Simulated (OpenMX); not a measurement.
Write an ASE script for OpenMX 3.8.5 that does the following.

```
Task                : single point
Functional          : PBE
Dispersion          : D4
Potentials or basis : OpenMX 2013 PBE set, Pd7.0-s3p2d2, Te7.0-s3p2d2f1, grid cutoff 500 Ry
k mesh              : 7 × 7 × 5
Occupations         : fermi-dirac, width 0.05 eV
Spin                : no spin polarisation
Mixing scheme       : rmm-diisk
SCF threshold       : 1e-08 Ha
Solver              : band
Max SCF cycles      : 100
```

The structure of TePd lies in POSCAR:

```
TePd
1.0
    4.0347723400      0.0000000000      0.0000000000
   -2.0173861700      3.4942153400      0.0000000000
    0.0000000000      0.0000000000      3.9377379000
Pd Te
1 1
Direct
    0.0000000000      0.0000000000      0.0000000000
    0.6666666667      0.3333333333      0.5000000000
```

Measurements of this composition are mostly on another form, of space group No. 194.

One way to write it, as run:

run.py

```python
from ase.io import read
from ase.calculators.openmx import OpenMX
from ase.calculators.mixing import SumCalculator
from dftd4.ase import DFTD4

atoms = read('POSCAR')

def calculator():
    omx = OpenMX(
        label='TePd',
        command='openmx',
        nohup=True,
        xc='GGA-PBE',
        kpts=(7, 7, 5),
        system_currentdirectory='./',
        data_path='./DFT_DATA13',
        level_of_fileout=0,
        definition_of_atomic_species=[['Pd', 'Pd7.0-s3p2d2', 'Pd_PBE13'], ['Te', 'Te7.0-s3p2d2f1', 'Te_PBE13']],
        atoms_speciesandcoordinates_unit='Ang',
        atoms_speciesandcoordinates=[['1', 'Pd', '0', '0', '0', 8.0, 8.0], ['2', 'Te', '0', '0', '0', 8.0, 8.0]],
        scf_spinpolarization='off',
        scf_electronictemperature=580.226,
        scf_energycutoff=500.0,
        scf_maxiter=100,
        scf_eigenvaluesolver='band',
        scf_mixing_type='rmm-diisk',
        scf_init_mixing_weight=0.05,
        scf_min_mixing_weight=0.001,
        scf_max_mixing_weight=0.3,
        scf_mixing_history=25,
        scf_mixing_startpulay=8,
        scf_criterion=1e-08,
    )
    return SumCalculator([omx, DFTD4(method='pbe')])

atoms.calc = calculator()
print('stress_eV_A3', atoms.get_stress().round(8).tolist())
print('forces_eV_A', atoms.get_forces().round(6).tolist())
print('energy_eV', round(atoms.get_potential_energy(), 6))
print('dispersion_eV', round(atoms.calc.mixer.calcs[1].get_potential_energy(atoms), 6))
```

Potentials or basis: OpenMX 2013 PBE set, Pd7.0-s3p2d2, Te7.0-s3p2d2f1, grid cutoff 500 Ry.

Launch:

```sh
$ python run.py > run.log
```

Results of the run:

```yaml
Pressure: -12.6 GPa
Largest_force: 0.005 eV/Å
Band_gap_on_the_k_mesh: none (metal or under the smearing width)
Mulliken_charges: Pd +0.37; Te -0.37 e
Dispersion_energy_per_atom: -0.463 eV
```

Caveat: Mulliken charges move with the basis; the basis of atomic orbitals isn't converged, which shifts pressures, moduli and gaps; pairwise dispersion overbinds metals, which lowers pressure and volume.

Wall time 71 s on 1 thread of Arm Neoverse V2 (shared host), peak memory 1.1 GiB.
